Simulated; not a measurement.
**AlH3: from a guess to a relaxed structure**

Aim: relax a trial structure of AlH3 and see where it ends.

Computed with an electronic-structure code (DFT PBE, scalar-relativistic, plane waves, PAW, unless a step's input says otherwise).

### 1 Starting point

It takes space group I4_1/amd (No. 141, tetragonal). Conventional cell: a = 6.425 Å, b = 6.425 Å, c = 3.507 Å, α = 90.00°, β = 90.00°, γ = 90.00°. Al (site symmetry -4m2) is surrounded by 6 H at 1.67 to 1.75 Å. Around H (site symmetry -4m2) lie 2 Al at 1.75 Å. H (site symmetry 2/m) has 2 Al at 1.67 Å as nearest neighbours.

Structure file:

```xyz
8
Lattice="-3.2126 3.2126 1.7537 3.2126 -3.2126 1.7537 3.2126 3.2126 -1.7537" Properties=species:S:1:pos:R:3 pbc="T T T"
Al    0.0000    0.0000    0.0000
Al    0.0000    3.2126    0.8769
H     0.0000    0.0000    1.7537
H     1.6063    3.2126    1.3153
H    -1.6063    3.2126    1.3153
H     0.0000    4.8189    0.4384
H     0.0000    1.6063    0.4384
H     3.2126    0.0000    0.8769
```

Recipe of the guess: 6-connected net, bridging atoms on its edges (I4_1/amd, No. 141). Lengths come from tabulated atomic sizes and are only a guess.

### 2 The guess as it stands, on a coarse mesh

input.yaml

```yaml
crystal:
  lattice:
    - [-3.2126172, 3.2126172, 1.75373057]
    - [3.2126172, -3.2126172, 1.75373057]
    - [3.2126172, 3.2126172, -1.75373057]
  atoms:
    - { symbol: Al, position: [0.0, 0.0, 0.0] }
    - { symbol: Al, position: [0.75, 0.25, 0.5] }
    - { symbol: H, position: [0.5, 0.5, 0.0] }
    - { symbol: H, position: [0.875, 0.625, 0.75] }
    - { symbol: H, position: [0.875, 0.125, 0.25] }
    - { symbol: H, position: [0.875, 0.125, 0.75] }
    - { symbol: H, position: [0.375, 0.125, 0.25] }
    - { symbol: H, position: [0.25, 0.75, 0.5] }
basis:
  ecutwfc: 420
kpoints:
  mp_grid: { grid: [6, 6, 6] }
hamiltonian:
  xc: pbe
scf:
  occupations: { method: gaussian, width: 0.1 }
  lower_state_search: "off"
output:
  forces: true
  stress: true
  eigenvalues: true
```

The run is started by

```
dft run input.yaml --threads 1 --pin off --max-ram 2048MiB --backend cpu --events-out ev --progress --plain --runs-dir out
```

Standard output (excerpt; [...] marks lines left out):

```text
[...]
SCF converged after 6 iterations
Free energy (F): -1168.877613 eV
[...]
E sigma→0 (E₀):  -1168.877613 eV
Fermi energy:    3.149987 eV
[...]
--- Forces (eV/Å), atoms counted from 1 ---
  atom   1  Al     0.00000000    -0.00000000     0.00000000
  atom   2  Al     0.00000000     0.00000000     0.00000000
  atom   3  H      0.00000000    -0.00000000     0.00000000
  atom   4  H     -0.00000000     0.00000000     0.00000000
  atom   5  H      0.00000000     0.00000000    -0.00000000
  atom   6  H      0.00000000     0.00000000    -0.00000000
  atom   7  H      0.00000000     0.00000000     0.00000000
  atom   8  H      0.00000000    -0.00000000     0.00000000
[...]
--- Stress (GPa, compression-positive) ---
       10.057002       0.000000       0.000000
        0.000000      10.057002       0.000000
       -0.000000       0.000000      -2.180520
  P = ⅓ Tr σ = 5.9778 GPa (59.778 kbar)
--- Band table (eV; the first three rows and the last of 30) ---
  k-point 0: bands = ["-7.7521", "-2.6205", "-2.5444", "-2.5444", "0.4250", "2.2130", "5.5100", "7.1377", "7.5118", "7.5118", "7.6770", "9.1204", "11.0529"]
[...]
```

Wall time 1.5 s (1 thread of Arm Neoverse V2, shared host); peak memory 0.32 GiB.

From the probe: pressure 6.0 GPa, largest force 0.00 eV/Å, gap on this mesh 1.38 eV. A guess like this is first relaxed loosely on the coarse mesh.

### 3 Rough relaxation on the coarse mesh

input.yaml, as its differences from that of step 2:

```diff
@@ -27 +27,6 @@
   eigenvalues: true
+relax:
+  adjacent_minimum: "off"
+  f_tol: 0.04
+  max_steps: 70
+  cell: { stress_tol: 0.4 }
```

The run is started by

```
dft run input.yaml --threads 1 --pin off --max-ram 2048MiB --backend cpu --events-out ev --progress --plain --runs-dir out
```

Standard output:

```text
Warning: RAYON_NUM_THREADS=1 ignored (pool sized by the plan → 1); use --threads N
Engine: dft, aarch64-unknown-linux-gnu
Pseudopotentials: kind: paw
Pseudopotential: Al, paw, valence charge 3, recommended cutoff 420 eV (normal), Al.paw
Pseudopotential: H, paw, valence charge 1, recommended cutoff 420 eV (normal), H.paw
Functional definition: PBE
  parameter kappa = 0.804
  parameter beta = 0.06672455060314922
  exchange = pbe_x(kappa = kappa, mu = beta*pi^2/3)
  correlation = pbe_c(beta = beta)
Crystal: 8 atoms, lattice volume = 72.400 Å³
Basis set: ecut = 420 eV, 1421 PW (Γ), exchange–correlation on 72×72×72 points (8 copies of the dense FFT grid, shifted against one another)
Bands: 14, of which v1, the nominal top of the filled ones, is band 6 counted from 1 (5 counted from 0)
Symmetry: 16 space group operations
Space group: I41/amd (ITA 141), of the structure as read, at distance tolerance 4.2e-5 Å
k-points: 30 of 216
Non-local potential: Al, projectors of the file, l = 0: 2, l = 1: 2, l = 2: 1
Non-local potential: H, projectors of the file, l = 0: 2, l = 1: 1
PAW form: soft (Blöchl's): semilocal exchange-correlation on the pseudo side does not see the compensation charge
PAW one-centre angular grid: Al, 110 points (default); XC on 64 Gauss nodes
PAW one-centre angular grid: H, 110 points (default); XC on 64 Gauss nodes
Initial density: superposition of atomic densities (neutral atoms: chi_scale 0, normalization atom), corrected by the library's trained network
Initial wavefunctions: pseudopotential atomic-orbital guess
Functional: x = pbe(κ = 0.804, μ = 0.2195149727645171), c = pbe(β = 0.06672455060314922)
SCF iter   1: F=—  HF=-1168.882967 eV  |F-HF|=—  |Δ(HF+E_count)|=         —  Δρ=6.87e-3  dr2=3.62e-2  ethr=1.77e-3  ⟨swp⟩=6.2  Hψ=2872  notcnv=0  defer=6
preconditioner: auto → none  [insulator: Δε(μ)=1.477 eV  Ē_g=11.065 eV  σ=0.100 eV  W_gap=1.00  n_scr=8 (ndim 8)  ℏωp=15.1 eV  f_vac=0.000  D(μ)=0.00/eV (n_scr^D=0)  ε∞_Penn≈2.9]
SCF iter   2: F=—  HF=-1168.876524 eV  |F-HF|=—  |Δ(HF+E_count)|=   6.44e-3  Δρ=2.46e-3  dr2=4.50e-3  ethr=3.01e-4  ⟨swp⟩=1.4  Hψ=688  notcnv=0  defer=13
SCF iter   3: F=—  HF=-1168.877469 eV  |F-HF|=—  |Δ(HF+E_count)|=   9.45e-4  Δρ=3.92e-4  dr2=9.78e-5  ethr=3.75e-5  ⟨swp⟩=2.5  Hψ=530  notcnv=0  defer=13
SCF iter   4: F=—  HF=-1168.877606 eV  |F-HF|=—  |Δ(HF+E_count)|=   1.37e-4  Δρ=7.78e-5  dr2=2.68e-6  ethr=8.15e-7  ⟨swp⟩=2.2  Hψ=516  notcnv=0  defer=13
iter 5 did not close the SCF: its close was put off for the readings that it lacked (scf_convergence_deferred on its scf_iter line)
SCF iter   5: F=-1168.877613 eV  HF=-1168.877613 eV  |F-HF|=5.98e-8  |Δ(HF+E_count)|=   7.41e-6  Δρ=6.85e-6  dr2=1.86e-8  ethr=2.23e-8  ⟨swp⟩=2.0  Hψ=522  notcnv=0  defer=13
SCF iter   6: F=-1168.877613 eV  HF=-1168.877613 eV  |F-HF|=4.14e-10  |Δ(HF+E_count)|=   6.94e-8  Δρ=7.12e-7  dr2=2.51e-10  ethr=1.55e-10  ⟨swp⟩=6.4  Hψ=2070  notcnv=0
SCF 1 converged in 6 iterations: F = -1168.877613 eV  dr2 = 2.51e-10
relax step   1: F+E_penalty+E_count = -1168.87761310 eV  Δ(F+E_penalty+E_count) = +0.000e0 eV  max|allowed force component| = 6.725e-18 eV/Å  Δτ_max = 0.0000 Å  P = +5.978 GPa  Ω = 72.400 Å³  (6 SCF iters, dr2 threshold 1.00e-7 eV, accepted)
Crystal: 8 atoms, lattice volume = 76.832 Å³
Basis set: ecut = 420 eV, 1525 PW (Γ), exchange–correlation on 72×72×72 points (8 copies of the dense FFT grid, shifted against one another)
Initial density: handed on by an earlier stage of this run
Initial wavefunctions: those handed on with the density
iter 1 solved again at ethr=3.55e-4 eV; its pass at ethr=3.10e-3 eV (dr2=4.25e-2 eV) is discarded
SCF iter   1: F=—  HF=-1169.121463 eV  |F-HF|=—  |Δ(HF+E_count)|=         —  Δρ=8.18e-3  dr2=4.23e-2  ethr=3.55e-4  ⟨swp⟩=1.3  Hψ=3255  notcnv=0
preconditioner: auto → none  [insulator: Δε(μ)=1.303 eV  Ē_g=10.725 eV  σ=0.100 eV  W_gap=1.00  n_scr=8 (ndim 8)  ℏωp=14.7 eV  f_vac=0.006  D(μ)=0.00/eV (n_scr^D=0)  ε∞_Penn≈2.9]
SCF iter   2: F=—  HF=-1169.116898 eV  |F-HF|=—  |Δ(HF+E_count)|=   4.56e-3  Δρ=3.08e-3  dr2=6.63e-3  ethr=3.52e-4  ⟨swp⟩=1.1  Hψ=423  notcnv=0
SCF iter   3: F=—  HF=-1169.117529 eV  |F-HF|=—  |Δ(HF+E_count)|=   6.31e-4  Δρ=3.61e-4  dr2=6.90e-5  ethr=5.52e-5  ⟨swp⟩=2.0  Hψ=600  notcnv=0
SCF iter   4: F=—  HF=-1169.117558 eV  |F-HF|=—  |Δ(HF+E_count)|=   2.90e-5  Δρ=5.91e-5  dr2=1.59e-6  ethr=5.75e-7  ⟨swp⟩=2.4  Hψ=606  notcnv=0
SCF iter   5: F=-1169.117560 eV  HF=-1169.117560 eV  |F-HF|=8.14e-8  |Δ(HF+E_count)|=   2.34e-6  Δρ=9.51e-6  dr2=3.70e-8  ethr=6.67e-9  ⟨swp⟩=6.2  Hψ=2242  notcnv=0
SCF 2 converged in 5 iterations: F = -1169.117560 eV  dr2 = 3.70e-8
relax step   2: F+E_penalty+E_count = -1169.11756021 eV  Δ(F+E_penalty+E_count) = -2.399e-1 eV  max|allowed force component| = 6.056e-18 eV/Å  Δτ_max = 0.0000 Å  P = +1.745 GPa  Ω = 76.832 Å³  energy of the carried Pulay correction = -5.599e-3 eV  (5 SCF iters, dr2 threshold 8.00e-7 eV, accepted)
Crystal: 8 atoms, lattice volume = 78.823 Å³
Basis set: ecut = 420 eV, 1569 PW (Γ), exchange–correlation on 72×72×72 points (8 copies of the dense FFT grid, shifted against one another)
iter 1 solved again at ethr=1.02e-4 eV; its pass at ethr=3.10e-3 eV (dr2=1.23e-2 eV) is discarded
SCF iter   1: F=—  HF=-1169.172012 eV  |F-HF|=—  |Δ(HF+E_count)|=         —  Δρ=4.61e-3  dr2=1.20e-2  ethr=1.02e-4  ⟨swp⟩=1.3  Hψ=3185  notcnv=0
preconditioner: auto → none  [insulator: Δε(μ)=1.413 eV  Ē_g=10.639 eV  σ=0.100 eV  W_gap=1.00  n_scr=8 (ndim 8)  ℏωp=14.5 eV  f_vac=0.000  D(μ)=0.00/eV (n_scr^D=0)  ε∞_Penn≈2.9]
SCF iter   2: F=—  HF=-1169.172654 eV  |F-HF|=—  |Δ(HF+E_count)|=   6.42e-4  Δρ=1.89e-3  dr2=2.08e-3  ethr=9.98e-5  ⟨swp⟩=1.0  Hψ=420  notcnv=0
SCF iter   3: F=—  HF=-1169.173472 eV  |F-HF|=—  |Δ(HF+E_count)|=   8.18e-4  Δρ=2.82e-4  dr2=3.61e-5  ethr=1.73e-5  ⟨swp⟩=2.0  Hψ=598  notcnv=0
SCF iter   4: F=—  HF=-1169.173458 eV  |F-HF|=—  |Δ(HF+E_count)|=   1.43e-5  Δρ=3.43e-5  dr2=5.39e-7  ethr=6.67e-9  ⟨swp⟩=4.6  Hψ=2398  notcnv=0
SCF iter   5: F=-1169.173459 eV  HF=-1169.173459 eV  |F-HF|=1.58e-8  |Δ(HF+E_count)|=   8.19e-7  Δρ=3.78e-6  dr2=6.18e-9  ethr=4.49e-9  ⟨swp⟩=2.1  Hψ=1313  notcnv=0
SCF 3 converged in 5 iterations: F = -1169.173459 eV  dr2 = 6.18e-9
relax step   3: F+E_penalty+E_count = -1169.17345856 eV  Δ(F+E_penalty+E_count) = -5.590e-2 eV  max|allowed force component| = 6.942e-18 eV/Å  Δτ_max = 0.0000 Å  P = +0.323 GPa  Ω = 78.823 Å³  energy of the carried Pulay correction = -7.962e-3 eV  (5 SCF iters, dr2 threshold 8.00e-7 eV, accepted)
Initial wavefunctions: pseudopotential atomic-orbital guess (no wavefunctions were taken with the density)
iter 1 solved again at ethr=1.94e-7 eV; its pass at ethr=3.10e-3 eV (dr2=2.33e-5 eV) is discarded
SCF iter   1: F=—  HF=-1169.183596 eV  |F-HF|=—  |Δ(HF+E_count)|=         —  Δρ=6.17e-4  dr2=2.06e-5  ethr=1.94e-7  ⟨swp⟩=3.3  Hψ=3885  notcnv=0
preconditioner: auto → none  [insulator: Δε(μ)=1.416 eV  Ē_g=10.644 eV  σ=0.100 eV  W_gap=1.00  n_scr=8 (ndim 8)  ℏωp=14.5 eV  f_vac=0.000  D(μ)=0.00/eV (n_scr^D=0)  ε∞_Penn≈2.9]
SCF iter   2: F=—  HF=-1169.186394 eV  |F-HF|=—  |Δ(HF+E_count)|=   2.80e-3  Δρ=3.10e-4  dr2=4.81e-6  ethr=1.71e-7  ⟨swp⟩=2.1  Hψ=591  notcnv=0
SCF iter   3: F=—  HF=-1169.187370 eV  |F-HF|=—  |Δ(HF+E_count)|=   9.77e-4  Δρ=1.45e-5  dr2=1.43e-8  ethr=4.01e-8  ⟨swp⟩=2.0  Hψ=600  notcnv=0
SCF iter   4: F=-1169.187372 eV  HF=-1169.187372 eV  |F-HF|=1.80e-8  |Δ(HF+E_count)|=   1.22e-6  Δρ=1.10e-6  dr2=1.05e-10  ethr=4.27e-11  ⟨swp⟩=5.9  Hψ=1938  notcnv=0
SCF 4 converged in 4 iterations: F = -1169.187372 eV  dr2 = 1.05e-10
relax step   4: F+E_penalty+E_count = -1169.18737159 eV  Δ(F+E_penalty+E_count) = -1.391e-2 eV  max|allowed force component| = 1.928e-17 eV/Å  Δτ_max = 0.0000 Å  P = +0.468 GPa  Ω = 78.823 Å³  stress off target by 6.03e-1 GPa  SCF on the basis re-selected at this cell (its energy is not comparable with the rows above)  (4 SCF iters)
basis re-selected at this cell: Δ(F+E_penalty+E_count) = -1.391e-2 eV, ΔP = +0.145 GPa vs the last step (what re-selecting the basis moved, of the pressure what is left beyond the Pulay correction that the steps carried, after the strain that the cell walked since its last selection, with what the two solves' SCF thresholds leave and, on support functions, any second-order correction that the steps lacked; it is no measure of the basis error at this ecutwfc). This SCF's stress stands 6.03e-1 GPa from its target on what of the cell is left free (relax.cell.stress_tol is 4.00e-1 GPa) and its largest allowed force component is 1.93e-17 eV/Å (relax.f_tol is 4.00e-2 eV/Å): not within both, so this SCF does not close the relaxation
Crystal: 8 atoms, lattice volume = 79.448 Å³
iter 1 solved again at ethr=4.88e-6 eV; its pass at ethr=3.10e-3 eV (dr2=5.85e-4 eV) is discarded
SCF iter   1: F=—  HF=-1169.187983 eV  |F-HF|=—  |Δ(HF+E_count)|=         —  Δρ=8.99e-4  dr2=5.92e-4  ethr=4.88e-6  ⟨swp⟩=1.4  Hψ=2569  notcnv=0
preconditioner: auto → none  [insulator: Δε(μ)=1.398 eV  Ē_g=10.600 eV  σ=0.100 eV  W_gap=1.00  n_scr=8 (ndim 8)  ℏωp=14.4 eV  f_vac=0.000  D(μ)=0.00/eV (n_scr^D=0)  ε∞_Penn≈2.9]
SCF iter   2: F=—  HF=-1169.187850 eV  |F-HF|=—  |Δ(HF+E_count)|=   1.32e-4  Δρ=3.38e-4  dr2=9.47e-5  ethr=4.88e-6  ⟨swp⟩=1.0  Hψ=420  notcnv=0
SCF iter   3: F=-1169.187849 eV  HF=-1169.187849 eV  |F-HF|=7.64e-7  |Δ(HF+E_count)|=   1.57e-6  Δρ=3.13e-5  dr2=5.25e-7  ethr=6.67e-9  ⟨swp⟩=4.5  Hψ=2395  notcnv=0
SCF 5 converged in 3 iterations: F = -1169.187849 eV  dr2 = 5.25e-7
relax step   5: F+E_penalty+E_count = -1169.18784939 eV  Δ(F+E_penalty+E_count) = -4.778e-4 eV  max|allowed force component| = 6.942e-18 eV/Å  Δτ_max = 0.0000 Å  P = +0.032 GPa  Ω = 79.448 Å³  energy of the carried Pulay correction = -7.457e-4 eV  (3 SCF iters, dr2 threshold 8.00e-7 eV, accepted)
iter 1 solved again at ethr=9.19e-8 eV; its pass at ethr=3.10e-3 eV (dr2=1.10e-5 eV) is discarded
SCF iter   1: F=—  HF=-1169.188575 eV  |F-HF|=—  |Δ(HF+E_count)|=         —  Δρ=6.74e-5  dr2=6.84e-7  ethr=9.19e-8  ⟨swp⟩=3.1  Hψ=3917  notcnv=0
preconditioner: auto → none  [insulator: Δε(μ)=1.405 eV  Ē_g=10.602 eV  σ=0.100 eV  W_gap=1.00  n_scr=8 (ndim 8)  ℏωp=14.4 eV  f_vac=0.000  D(μ)=0.00/eV (n_scr^D=0)  ε∞_Penn≈2.9]
SCF iter   2: F=—  HF=-1169.188590 eV  |F-HF|=—  |Δ(HF+E_count)|=   1.45e-5  Δρ=3.39e-5  dr2=1.87e-7  ethr=5.70e-9  ⟨swp⟩=2.4  Hψ=595  notcnv=0
SCF iter   3: F=-1169.188609 eV  HF=-1169.188609 eV  |F-HF|=1.22e-9  |Δ(HF+E_count)|=   1.91e-5  Δρ=1.38e-6  dr2=9.71e-10  ethr=4.27e-11  ⟨swp⟩=4.1  Hψ=1914  notcnv=0
SCF 6 converged in 3 iterations: F = -1169.188609 eV  dr2 = 9.71e-10
relax step   6: F+E_penalty+E_count = -1169.18860892 eV  Δ(F+E_penalty+E_count) = -7.595e-4 eV  max|allowed force component| = 6.072e-18 eV/Å  Δτ_max = 0.0000 Å  P = +0.036 GPa  Ω = 79.448 Å³  stress off target by 3.70e-2 GPa  SCF on the basis re-selected at this cell (its energy is not comparable with the rows above)  (3 SCF iters)
basis re-selected at this cell: Δ(F+E_penalty+E_count) = -7.595e-4 eV, ΔP = +0.004 GPa vs the last step (what re-selecting the basis moved, of the pressure what is left beyond the Pulay correction that the steps carried, after the strain that the cell walked since its last selection, with what the two solves' SCF thresholds leave and, on support functions, any second-order correction that the steps lacked; it is no measure of the basis error at this ecutwfc). This SCF's stress stands 3.70e-2 GPa from its target on what of the cell is left free (relax.cell.stress_tol is 4.00e-1 GPa) and its largest allowed force component is 6.07e-18 eV/Å (relax.f_tol is 4.00e-2 eV/Å): within both
SCF converged after 3 iterations
Free energy (F): -1169.188609 eV
Harris-Foulkes:  -1169.188609 eV  (|F-HF|=1.22e-9)
Internal energy: -1169.188609 eV  (E = F + TS)
E sigma→0 (E₀):  -1169.188609 eV
Fermi energy:    2.171013 eV
--- Per-component energies (eV) ---
  E_band       = -33.822866
  E_kinetic    = 131.229213
  E_local      = -120.269121  (includes V_loc(G=0)·N_el)
  E_nonlocal   = 28.348121
  E_hartree    = 32.935466
  E_xc         = -133.710107
  E_vxc        = -127.882247  (∫ρ·V_xc dr)
  E_paw        = -937.672857  (= ΣΔE_a)
  E_vpaw       = -11.111812  (= ΣTr[D̂ρ^β])
  E_aug_tail   = -0.007954  (compensation charges beyond the density's cutoff)
  E_ewald      = -170.041369
  E_smearing   = -0.000000  (= −TS)
  E_closure    = 0.000000  (closes the sum)
  Σ components = -1169.188609   (vs F -1169.188609, Δ=0.00e0)
--- Forces (eV/Å), atoms counted from 1 ---
  atom   1  Al     0.00000000     0.00000000     0.00000000
  atom   2  Al     0.00000000     0.00000000     0.00000000
  atom   3  H      0.00000000     0.00000000     0.00000000
  atom   4  H     -0.00000000    -0.00000000     0.00000000
  atom   5  H     -0.00000000    -0.00000000     0.00000000
  atom   6  H      0.00000000    -0.00000000    -0.00000000
  atom   7  H      0.00000000     0.00000000     0.00000000
  atom   8  H      0.00000000     0.00000000     0.00000000
  max |Σ_I F_I| component: 7.14e-18 eV/Å
--- Stress (GPa, compression-positive) ---
        0.037023       0.000000       0.000000
        0.000000       0.037023      -0.000000
        0.000000      -0.000000       0.033582
  P = ⅓ Tr σ = 0.0359 GPa (0.359 kbar)
--- Band table (eV; the first three rows and the last of 30) ---
  k-point 0: bands = ["-7.8566", "-4.0486", "-2.8130", "-2.8130", "0.1044", "1.3072", "4.9615", "6.0594", "6.0594", "6.7576", "7.6686", "8.5488", "11.0412", "11.0412"]
  k-point 1: bands = ["-7.7144", "-4.7263", "-2.6830", "-2.1809", "-0.2258", "1.0646", "5.3175", "6.0004", "6.4733", "6.7648", "7.5850", "8.5816", "11.2627", "11.4136"]
  k-point 2: bands = ["-7.2942", "-5.7278", "-2.3015", "-1.2598", "-0.9471", "0.4419", "5.8302", "5.9095", "7.1031", "7.3725", "7.4309", "9.1280", "11.2381", "11.4514"]
  k-point 29: bands = ["-6.1804", "-6.1804", "-3.5091", "-3.5091", "0.9716", "0.9716", "7.4024", "7.4024", "7.9876", "7.9876", "9.0057", "9.0057", "9.9496", "9.9496"]
--- Relaxed structure (4 steps of the walk, 4 accepted, 2 SCFs on fresh bases) ---
  F+E_penalty+E_count = -1169.18860892 eV   max|allowed force component| = 6.072e-18 eV/Å   (the final SCF, on the basis selected at the relaxed cell)
  cell:  # Å, volume = 79.4479 Å³
    - [-3.4276432260799736, 3.4276432260799736, 1.6905623671851573]
    - [3.4276432260799736, -3.4276432260799736, 1.6905623671851573]
    - [3.4276432260799736, 3.4276432260799736, -1.6905623671851573]
  atoms:
    - { symbol: Al, position: [3.11443068410643e-34, 8.341228854341655e-34, 7.268808924914938e-34] }
    - { symbol: Al, position: [0.75, 0.25000000000000006, 0.5] }
    - { symbol: H, position: [0.5, 0.5, -1.2332809142588119e-33] }
    - { symbol: H, position: [0.875, 0.625, 0.75] }
    - { symbol: H, position: [0.875, 0.125, 0.25] }
    - { symbol: H, position: [0.875, 0.125, 0.75] }
    - { symbol: H, position: [0.375, 0.12500000000000003, 0.25] }
    - { symbol: H, position: [0.25000000000000006, 0.75, 0.5] }
```

Wall time 10 s (1 thread of Arm Neoverse V2, shared host); peak memory 0.34 GiB.

Relaxation path:

| step | energy from step 1 (eV/cell) | largest force component (eV/Å) | pressure (GPa) | volume (Å³) |
| --- | --- | --- | --- | --- |
| 1 | 0.0000 | 0.0000 | 5.98 | 72.40 |
| 2 | -0.2399 | 0.0000 | 1.74 | 76.83 |
| 3 | -0.2958 | 0.0000 | 0.32 | 78.82 |
| 4 | -0.3098 | 0.0000 | 0.47 | 78.82 |
| 5 | -0.3102 | 0.0000 | 0.03 | 79.45 |
| 6 | -0.3110 | 0.0000 | 0.04 | 79.45 |

Step 1 is the start. Steps 4, 6 each repeat the geometry before them on a plane-wave basis chosen anew, so the energy can jump there without any move.

Lengths and angles in the start's conventional setting:

|  | before | after | change |
| --- | --- | --- | --- |
| a (Å) | 6.425 | 6.855 | +6.7 % |
| b (Å) | 6.425 | 6.855 | +6.7 % |
| c (Å) | 3.507 | 3.381 | -3.6 % |
| volume (Å³/atom) | 9.05 | 9.93 | +9.7 % |
| shortest distance (Å) | 1.665 | 1.691 | +1.5 % |
| space group (0.01 Å) | I4_1/amd | I4_1/amd | same |

Forces and stress were held to the start's 16 operations: a distortion of lower symmetry was not tested.

[end of part 1 of 2]
